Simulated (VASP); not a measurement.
# LuP in VASP: one cell, several levels of theory, part 3 of 3

VASP 6.6.1, plane waves, PAW. The steps go on from the part before.

## 4. PBEsol

Contents of INCAR:

```
ENCUT = 520.000000
SIGMA = 0.020000
EDIFF = 1.00e-07
GGA = PS
PREC = Accurate
IBRION = -1
ISIF = 2
ISMEAR = -1
NBANDS = 14
NELM = 120
NSW = 0
LASPH = .TRUE.
LCHARG = .FALSE.
LWAVE = .FALSE.
LREAL = .FALSE.
```

Contents of KPOINTS:

```
KPOINTS created by Atomic Simulation Environment
0
Gamma
8 8 8
0 0 0
```

Contents of KPOINTS_OPT:

```
special points
6
Reciprocal
0.0000000000 0.0000000000 0.0000000000 1
0.5000000000 0.0000000000 0.5000000000 1
0.5000000000 0.2500000000 0.7500000000 1
0.3750000000 0.3750000000 0.7500000000 1
0.5000000000 0.5000000000 0.5000000000 1
0.6250000000 0.2500000000 0.6250000000 1
```

Contents of POSCAR:

```
Lu P
 1.0000000000000000
    -0.0000000000000000    2.7599572900502949    2.7599572900502949
     2.7599572900502949    0.0000000000000000    2.7599572900502949
     2.7599572900502949    2.7599572900502949   -0.0000000000000000
 Lu  P
   1   1
Cartesian
  0.0000000000000000  0.0000000000000000  0.0000000000000000
  2.7599572900502944  2.7599572900502944  2.7599572900502944
```

Launch:

```sh
> mpirun -np 1 vasp_std
```

Printed to the terminal (iteration lines stand in OSZICAR):

```text
POSCAR found type information on POSCAR LuP
 POSCAR found :  2 types and       2 ions
 -----------------------------------------------------------------------------
|                                                                             |
|                                                                             |
|     You enforced a specific xc type in the INCAR file but a different       |
|     I HOPE YOU KNOW WHAT YOU ARE DOING!                                     |
|                                                                             |
 -----------------------------------------------------------------------------

 LDA part: xc-table for (Slater+PW92), standard interpolation
 POSCAR, INCAR and KPOINTS ok, starting setup
 FFT: planning ... GRIDC
 FFT: planning ... GRID_SOFT
 FFT: planning ... GRID
 WAVECAR not read
 entering main loop
 Start KPOINTS_OPT (optional k-point list driver)
k-point batch [1-6\6]
```

OSZICAR:

```text
N       E                     dE             d eps       ncg     rms          rms(c)
DAV:   1     0.365880409749E+02    0.36588E+02   -0.64053E+03  1212   0.106E+03
DAV:   2    -0.125686759686E+02   -0.49157E+02   -0.46768E+02  1350   0.397E+02
DAV:   3    -0.142347559584E+02   -0.16661E+01   -0.16462E+01  1254   0.493E+01
DAV:   4    -0.142503418039E+02   -0.15586E-01   -0.15441E-01  1216   0.269E+00
DAV:   5    -0.142504511398E+02   -0.10934E-03   -0.10932E-03  1068   0.244E-01    0.237E+01
DAV:   6    -0.138800153027E+02    0.37044E+00   -0.69523E-01  1364   0.976E+00    0.152E+01
DAV:   7    -0.138921983480E+02   -0.12183E-01   -0.19605E-01  1374   0.610E+00    0.331E+00
DAV:   8    -0.138848618018E+02    0.73365E-02   -0.35111E-02  1388   0.186E+00    0.221E-01
DAV:   9    -0.138849376025E+02   -0.75801E-04   -0.14096E-03  1236   0.258E-01    0.862E-02
DAV:  10    -0.138849387248E+02   -0.11222E-05   -0.44728E-05  1254   0.574E-02    0.513E-02
DAV:  11    -0.138849384932E+02    0.23155E-06   -0.16585E-05  1446   0.554E-02    0.291E-02
DAV:  12    -0.138849376383E+02    0.85490E-06   -0.18514E-06  1322   0.221E-02    0.692E-03
DAV:  13    -0.138849376143E+02    0.24023E-07   -0.20371E-07   854   0.446E-03
   1 F= -.13884938E+02 E0= -.13884610E+02  d E =-.655624E-03
       N       E                     dE             ncg
DAV:   1     0.754382779511E+02   -0.32028E+04      252
DAV:   2    -0.209023427935E+03   -0.28446E+03      282
DAV:   3    -0.218277178794E+03   -0.92538E+01      258
DAV:   4    -0.218328264488E+03   -0.51086E-01      232
DAV:   5    -0.218329949371E+03   -0.16849E-02      248
DAV:   6    -0.218329971209E+03   -0.21838E-04      252
DAV:   7    -0.218329971529E+03   -0.31987E-06      244
DAV:   8    -0.218329971530E+03   -0.13649E-08      156
```

OUTCAR, selected sections:

```text
k-points           NKPTS =     29   k-points in BZ     NKDIM =     29   number of bands    NBANDS=     14

   NELECT =      14.0000    total number of electrons

   dimension x,y,z NGX =    30 NGY =   30 NGZ =   30
   dimension x,y,z NGXF=    60 NGYF=   60 NGZF=   60

  energy-cutoff  :      520.00
  volume of cell :       42.05
      direct lattice vectors                 reciprocal lattice vectors
     0.000000000  2.759957290  2.759957290    -0.181162224  0.181162224  0.181162224
     2.759957290  0.000000000  2.759957290     0.181162224 -0.181162224  0.181162224
     2.759957290  2.759957290  0.000000000     0.181162224  0.181162224 -0.181162224

 k-points in reciprocal lattice and weights: KPOINTS created by Atomic Simulation Env
   0.00000000  0.00000000  0.00000000       0.002
   0.12500000  0.00000000  0.00000000       0.016
   0.25000000  0.00000000  0.00000000       0.016
   0.37500000  0.00000000  0.00000000       0.016
   0.50000000  0.00000000  0.00000000       0.008
   0.12500000  0.12500000  0.00000000       0.012
   0.25000000  0.12500000  0.00000000       0.047
   0.37500000  0.12500000  0.00000000       0.047
[... 21 more k-points ...]

 E-fermi :   4.2486

 k-point     1 :       0.0000    0.0000    0.0000
  band No.  band energies     occupation
      1     -21.7406      2.00000
      2     -21.7406      2.00000
      3     -21.7406      2.00000
      4      -6.6718      2.00000
      5       4.8964      0.00000
      6       4.8964      0.00000
      7       4.8964      0.00000
      8       6.0030      0.00000
      9       6.0030      0.00000
     10       6.0030      0.00000
     11       6.8763      0.00000
     12       6.8763      0.00000
     13       8.6982      0.00000
     14      12.9936      0.00000

 k-point     2 :       0.1250    0.0000    0.0000
  band No.  band energies     occupation
      1     -21.7692      2.00000
      2     -21.7437      2.00000
      3     -21.7437      2.00000
      4      -6.4484      2.00000
      5       3.5193      2.00000
      6       4.0977      1.99894
      7       4.0977      1.99894
      8       6.3626      0.00000
      9       6.3626      0.00000
     10       6.4221      0.00000
     11       7.9190      0.00000
     12       7.9190      0.00000
     13       9.7274      0.00000
     14      13.7161      0.00000

 k-point     3 :       0.2500    0.0000    0.0000
  band No.  band energies     occupation
      1     -21.8370      2.00000
      2     -21.7510      2.00000
      3     -21.7510      2.00000
      4      -5.8351      2.00000
      5       1.6210      2.00000
      6       3.1300      2.00000
      7       3.1300      2.00000
      8       6.7617      0.00000
      9       7.1626      0.00000
     10       7.1627      0.00000
     11       9.8202      0.00000
     12       9.8202      0.00000
     13      11.3823      0.00000
     14      14.2004      0.00000

 k-point     4 :       0.3750    0.0000    0.0000
  band No.  band energies     occupation
      1     -21.9034      2.00000
      2     -21.7584      2.00000
      3     -21.7584      2.00000
      4      -5.0364      2.00000
      5       0.0452      2.00000
      6       2.5067      2.00000
      7       2.5067      2.00000
      8       7.4434      0.00000
      9       8.3312      0.00000
     10       8.3312      0.00000
     11      10.6117      0.00000
     12      11.6492      0.00000
     13      11.6492      0.00000
     14      13.8994      0.00000

 k-point     5 :       0.5000    0.0000    0.0000
  band No.  band energies     occupation
      1     -21.9305      2.00000
      2     -21.7614      2.00000
      3     -21.7614      2.00000
      4      -4.5872      2.00000
      5      -0.6568      2.00000
      6       2.2946      2.00000
      7       2.2946      2.00000
      8       8.3509      0.00000
      9       9.1810      0.00000
     10       9.1810      0.00000
     11       9.2192      0.00000
     12      11.7314      0.00000
     13      11.7314      0.00000
     14      13.9069      0.00000

 k-point     6 :       0.1250    0.1250    0.0000
  band No.  band energies     occupation
      1     -21.7675      2.00000
      2     -21.7501      2.00000
      3     -21.7501      2.00000
      4      -6.3850      2.00000
      5       3.0338      2.00000
      6       4.2485      1.00144
      7       4.2485      1.00144
      8       5.5386      0.00000
      9       7.0373      0.00000
     10       7.1798      0.00000
     11       7.1798      0.00000
     12       7.9216      0.00000
     13      10.4842      0.00000
     14      13.9474      0.00000

 k-point     7 :       0.2500    0.1250    0.0000
  band No.  band energies     occupation
      1     -21.8171      2.00000
      2     -21.7598      2.00000
      3     -21.7562      2.00000
      4      -5.9354      2.00000
      5       1.8319      2.00000
      6       3.2985      2.00000
      7       3.5937      2.00000
      8       5.7459      0.00000
      9       7.4301      0.00000
     10       7.6996      0.00000
     11       8.6343      0.00000
     12       9.2510      0.00000
     13      12.1468      0.00000
     14      14.5794      0.00000

 k-point     8 :       0.3750    0.1250    0.0000
  band No.  band energies     occupation
      1     -21.8800      2.00000
      2     -21.7672      2.00000
      3     -21.7664      2.00000
      4      -5.2474      2.00000
      5       0.5589      2.00000
      6       2.4675      2.00000
      7       2.8744      2.00000
      8       6.4306      0.00000
      9       8.4964      0.00000
     10       8.5012      0.00000
     11      10.1904      0.00000
     12      10.8296      0.00000
     13      11.6103      0.00000
     14      14.2124      0.00000

 k-point     9 :       0.5000    0.1250    0.0000
  band No.  band energies     occupation
      1     -21.9173      2.00000
      2     -21.7771      2.00000
      3     -21.7678      2.00000
      4      -4.6856      2.00000
      5      -0.3165      2.00000
      6       2.1592      2.00000
      7       2.4410      2.00000
      8       7.5101      0.00000
      9       9.1531      0.00000
     10       9.2799      0.00000
     11       9.7224      0.00000
     12      11.1516      0.00000
     13      12.0458      0.00000
     14      13.8158      0.00000

[... the tables of k-points 10 to 29 left out ...]

  Total       -0.7478109     -0.7478109     -0.7478109     -0.0000000     -0.0000000     -0.0000000
  in kB      -28.4947782    -28.4947782    -28.4947782     -0.0000000     -0.0000000     -0.0000000
  external PRESSURE =     -28.4947782 kB  Pullay stress =       0.0000000 kB

 POSITION                                       TOTAL-FORCE (eV/Angst)
 -----------------------------------------------------------------------------------
      0.00000      0.00000      0.00000         0.000000     -0.000000      0.000000
      2.75996      2.75996      2.75996        -0.000000      0.000000     -0.000000
 -----------------------------------------------------------------------------------
    total drift:                               -0.000000      0.000000      0.000000

  FREE ENERGIE OF THE ION-ELECTRON SYSTEM (eV)
  ---------------------------------------------------
  free  energy   TOTEN  =       -13.8849376143 eV

  energy  without entropy=      -13.8842819907  energy(sigma->0) =      -13.88460980
```

Hardware: 1 MPI rank of Intel Xeon Platinum 8488C, shared host.

The levels at the points of KPOINTS_OPT are read from vasprun.xml.

Near the gap, in eV above the top of the last filled band v; c is the band after it:

```csv
point,v−1,v,c,c+1
Γ,0.00,0.00,1.11,1.11
X,-1.32,-1.32,-1.09,2.75
W,-3.17,-3.17,2.71,2.71
K,-3.42,-2.03,0.85,4.09
L,-2.60,-2.60,3.45,4.28
U,-3.42,-2.03,0.85,4.09
```

With PBEsol the last filled band overlaps the next by 1.09 eV, so there is no gap. The pressure is -2.85 GPa; the forces vanish within 0.01 eV/Å.

## 5. PBE+SOC

Contents of INCAR:

```
ENCUT = 520.000000
SIGMA = 0.020000
EDIFF = 1.00e-07
GGA = PE
PREC = Accurate
IBRION = -1
ISIF = 2
ISMEAR = -1
NBANDS = 25
NELM = 120
NSW = 0
LASPH = .TRUE.
LCHARG = .FALSE.
LWAVE = .FALSE.
LSORBIT = .TRUE.
GGA_COMPAT = .FALSE.
LREAL = .FALSE.
MAGMOM = 0.0 0.0 0.0 0.0 0.0 0.0
```

KPOINTS is that of step 4.

KPOINTS_OPT is that of step 4.

POSCAR is that of step 4.

Launch:

```sh
> mpirun -np 1 vasp_ncl
```

Standard output, without the iteration lines:

```text
POSCAR found type information on POSCAR LuP
 POSCAR found :  2 types and       2 ions
 LDA part: xc-table for (Slater+PW92), standard interpolation
 POSCAR, INCAR and KPOINTS ok, starting setup
 FFT: planning ... GRIDC
 FFT: planning ... GRID_SOFT
 FFT: planning ... GRID
 WAVECAR not read
 entering main loop
 Start KPOINTS_OPT (optional k-point list driver)
k-point batch [1-6\6]
```

OSZICAR:

```text
N       E                     dE             d eps       ncg     rms          rms(c)
DAV:   1     0.586522432359E+02    0.58652E+02   -0.60499E+03  2714   0.119E+03
DAV:   2    -0.994417822960E+01   -0.68596E+02   -0.64925E+02  2664   0.562E+02
DAV:   3    -0.137114195917E+02   -0.37672E+01   -0.36885E+01  2759   0.117E+02
DAV:   4    -0.137719273416E+02   -0.60508E-01   -0.59263E-01  2288   0.144E+01
DAV:   5    -0.137736458466E+02   -0.17185E-02   -0.17144E-02  2616   0.143E+00    0.243E+01
DAV:   6    -0.133440529290E+02    0.42959E+00   -0.10141E+00  2584   0.119E+01    0.155E+01
DAV:   7    -0.133595535937E+02   -0.15501E-01   -0.26267E-01  2672   0.694E+00    0.589E+00
DAV:   8    -0.133589582410E+02    0.59535E-03   -0.13112E-02  2198   0.871E-01    0.180E+00
DAV:   9    -0.133569644761E+02    0.19938E-02   -0.12400E-02  2664   0.124E+00    0.219E-01
DAV:  10    -0.133569942532E+02   -0.29777E-04   -0.73560E-04  2142   0.195E-01    0.827E-02
DAV:  11    -0.133570041479E+02   -0.98947E-05   -0.60050E-05  2682   0.146E-01    0.146E-02
DAV:  12    -0.133570036487E+02    0.49920E-06   -0.73066E-06  2173   0.202E-02    0.190E-02
DAV:  13    -0.133570030989E+02    0.54980E-06   -0.67320E-07  2618   0.176E-02    0.775E-03
DAV:  14    -0.133570029557E+02    0.14325E-06   -0.24334E-07  2071   0.853E-03    0.125E-03
DAV:  15    -0.133570030900E+02   -0.13434E-06   -0.37158E-08  1117   0.384E-03    0.124E-03
DAV:  16    -0.133570030819E+02    0.81542E-08   -0.16091E-08  1068   0.478E-03
   1 F= -.13357003E+02 E0= -.13356937E+02  d E =-.131185E-03  mag=     0.0000     0.0000    -0.0000
       N       E                     dE             ncg
DAV:   1    -0.246471416563E+03   -0.27840E+04      548
DAV:   2    -0.644060379746E+03   -0.39759E+03      553
DAV:   3    -0.666247065876E+03   -0.22187E+02      574
DAV:   4    -0.666785465557E+03   -0.53840E+00      460
DAV:   5    -0.666804925419E+03   -0.19460E-01      504
DAV:   6    -0.666806877517E+03   -0.19521E-02      484
DAV:   7    -0.666806969042E+03   -0.91525E-04      480
DAV:   8    -0.666806983715E+03   -0.14674E-04      462
DAV:   9    -0.666806984189E+03   -0.47316E-06      351
DAV:  10    -0.666806984257E+03   -0.67989E-07      295
```

Parts of OUTCAR:

```text
k-points           NKPTS =     29   k-points in BZ     NKDIM =     29   number of bands    NBANDS=     25

   NELECT =      14.0000    total number of electrons

   dimension x,y,z NGX =    30 NGY =   30 NGZ =   30
   dimension x,y,z NGXF=    60 NGYF=   60 NGZF=   60

  energy-cutoff  :      520.00
  volume of cell :       42.05
      direct lattice vectors                 reciprocal lattice vectors
     0.000000000  2.759957290  2.759957290    -0.181162224  0.181162224  0.181162224
     2.759957290  0.000000000  2.759957290     0.181162224 -0.181162224  0.181162224
     2.759957290  2.759957290  0.000000000     0.181162224  0.181162224 -0.181162224

 k-points in reciprocal lattice and weights: KPOINTS created by Atomic Simulation Env
   0.00000000  0.00000000  0.00000000       0.002
   0.12500000  0.00000000  0.00000000       0.016
   0.25000000  0.00000000  0.00000000       0.016
   0.37500000  0.00000000  0.00000000       0.016
   0.50000000  0.00000000  0.00000000       0.008
   0.12500000  0.12500000  0.00000000       0.012
   0.25000000  0.12500000  0.00000000       0.047
   0.37500000  0.12500000  0.00000000       0.047
[... 21 more k-points ...]

 E-fermi :   4.3547

 k-point     1 :       0.0000    0.0000    0.0000
  band No.  band energies     occupation
      1     -25.8507      1.00000
      2     -25.8507      1.00000
      3     -19.7175      1.00000
      4     -19.7175      1.00000
      5     -19.7175      1.00000
      6     -19.7175      1.00000
      7      -6.5640      1.00000
      8      -6.5640      1.00000
      9       4.8631      0.00000
     10       4.8631      0.00000
     11       5.0425      0.00000
     12       5.0425      0.00000
     13       5.0425      0.00000
     14       5.0425      0.00000
     15       6.0884      0.00000
     16       6.0884      0.00000
     17       6.0884      0.00000
     18       6.0884      0.00000
     19       6.2666      0.00000
     20       6.2666      0.00000
     21       7.0272      0.00000
     22       7.0272      0.00000
     23       7.0272      0.00000
     24       7.0272      0.00000
     25       8.8964      0.00000

 k-point     2 :       0.1250    0.0000    0.0000
  band No.  band energies     occupation
      1     -25.8570      1.00000
      2     -25.8570      1.00000
      3     -19.7443      1.00000
      4     -19.7443      1.00000
      5     -19.7213      1.00000
      6     -19.7213      1.00000
      7      -6.3403      1.00000
      8      -6.3403      1.00000
      9       3.6298      1.00000
     10       3.6298      1.00000
     11       4.1813      0.99983
     12       4.1813      0.99983
     13       4.2151      0.99907
     14       4.2151      0.99907
     15       6.4480      0.00000
     16       6.4480      0.00000
     17       6.5022      0.00000
     18       6.5022      0.00000
     19       6.6457      0.00000
     20       6.6457      0.00000
     21       8.0454      0.00000
     22       8.0454      0.00000
     23       8.0482      0.00000
     24       8.0482      0.00000
     25       9.9090      0.00000

 k-point     3 :       0.2500    0.0000    0.0000
  band No.  band energies     occupation
      1     -25.8722      1.00000
      2     -25.8722      1.00000
      3     -19.8075      1.00000
      4     -19.8075      1.00000
      5     -19.7304      1.00000
      6     -19.7304      1.00000
      7      -5.7280      1.00000
      8      -5.7280      1.00000
      9       1.7506      1.00000
     10       1.7506      1.00000
     11       3.2353      1.00000
     12       3.2353      1.00000
     13       3.2365      1.00000
     14       3.2365      1.00000
     15       6.8983      0.00000
     16       6.8983      0.00000
     17       7.3169      0.00000
     18       7.3169      0.00000
     19       7.3307      0.00000
     20       7.3307      0.00000
     21       9.9298      0.00000
     22       9.9298      0.00000
     23       9.9449      0.00000
     24       9.9449      0.00000
     25      11.5483      0.00000

 k-point     4 :       0.3750    0.0000    0.0000
  band No.  band energies     occupation
      1     -25.8874      1.00000
      2     -25.8874      1.00000
      3     -19.8689      1.00000
      4     -19.8689      1.00000
      5     -19.7395      1.00000
      6     -19.7395      1.00000
      7      -4.9346      1.00000
      8      -4.9346      1.00000
      9       0.1875      1.00000
     10       0.1875      1.00000
     11       2.6085      1.00000
     12       2.6085      1.00000
     13       2.6221      1.00000
     14       2.6221      1.00000
     15       7.5983      0.00000
     16       7.5983      0.00000
     17       8.4790      0.00000
     18       8.4790      0.00000
     19       8.4832      0.00000
     20       8.4832      0.00000
     21      10.7569      0.00000
     22      10.7569      0.00000
     23      11.7446      0.00000
     24      11.7547      0.00000
     25      11.8145      0.00000

 k-point     5 :       0.5000    0.0000    0.0000
  band No.  band energies     occupation
      1     -25.8937      1.00000
      2     -25.8937      1.00000
      3     -19.8938      1.00000
      4     -19.8938      1.00000
      5     -19.7432      1.00000
      6     -19.7432      1.00000
      7      -4.4915      1.00000
      8      -4.4915      1.00000
      9      -0.5063      1.00000
     10      -0.5063      1.00000
     11       2.3949      1.00000
     12       2.3949      1.00000
     13       2.4129      1.00000
     14       2.4129      1.00000
     15       8.5271      0.00000
     16       8.5271      0.00000
     17       9.1897      0.00000
     18       9.1897      0.00000
     19       9.2980      0.00000
     20       9.2980      0.00000
     21       9.5220      0.00000
     22       9.5220      0.00000
     23      11.7297      0.00000
     24      11.7299      0.00000
     25      12.0514      0.00000

[... the tables of k-points 6 to 29 left out ...]

  Total        0.1661997      0.1661997      0.1661997     -0.0000000      0.0000000     -0.0000000
  in kB        6.3329176      6.3329176      6.3329176     -0.0000000      0.0000000     -0.0000000
  external PRESSURE =       6.3329176 kB  Pullay stress =       0.0000000 kB

 POSITION                                       TOTAL-FORCE (eV/Angst)
 -----------------------------------------------------------------------------------
      0.00000      0.00000      0.00000         0.000000     -0.000000     -0.000000
      2.75996      2.75996      2.75996         0.000000      0.000000      0.000000
 -----------------------------------------------------------------------------------
    total drift:                               -0.000000      0.000000      0.000000

  FREE ENERGIE OF THE ION-ELECTRON SYSTEM (eV)
  ---------------------------------------------------
  free  energy   TOTEN  =       -13.3570030819 eV

  energy  without entropy=      -13.3568718967  energy(sigma->0) =      -13.35693749
```

Hardware: 1 MPI rank of Intel Xeon Platinum 8488C, shared host.

The levels at the points of KPOINTS_OPT are read from vasprun.xml.

Near the gap, in eV above the top of the last filled band v; c is the band after it:

```
point    v−2      v      c   c+2
    Γ   0.00   0.00   1.05  1.05
    X  -1.47  -1.23  -1.06  2.79
    W  -3.22  -3.05   2.64  2.74
    K  -3.40  -2.06   0.87  4.06
    L  -2.65  -2.63   3.48  4.15
    U  -3.40  -2.06   0.87  4.06
```

At the PBE+SOC level the bands overlap by 1.06 eV: a metal. Pressure: 0.63 GPa; the forces vanish within 0.01 eV/Å.

## 6. Results

What follows sums up all 3 parts.

```
  level  gap (eV)  pressure (GPa)  unnamed: gap (eV)  unnamed: pressure (GPa)
    PBE     -0.99            0.71             -1.13                    0.26
 r2SCAN     -0.71            0.32             -0.88                    0.00
 PBEsol     -1.09           -2.85             -1.23                   -3.47
PBE+SOC     -1.06            0.63             -1.19                   -0.07
```

A negative gap is an overlap of bands.

**Reading.** No gap over 0.02 eV opens at any of these levels. The PBE bands overlap with and without spin-orbit coupling. Leaving spin-orbit runs aside: The pressure is highest with PBE (0.7 GPa) and lowest with PBEsol (-2.8 GPa), which orders the cells that they would relax to. The two programs agree on the overlap of the bands within 0.17 eV. The two codes have different PAW datasets and cutoffs. VASP's cell holds 14 valence electrons and the unnamed code's 30.

Run times: 4 timed runs behind this (inputs of 2 atoms) took 25 s to 2.4 min of wall time each, on one MPI rank of Intel Xeon Platinum 8488C. For example: PBEsol single point, 25 s; PBE single point, 32 s; r2SCAN single point, 1.9 min. Each time covers all that its run computed. The machines were shared with other jobs.
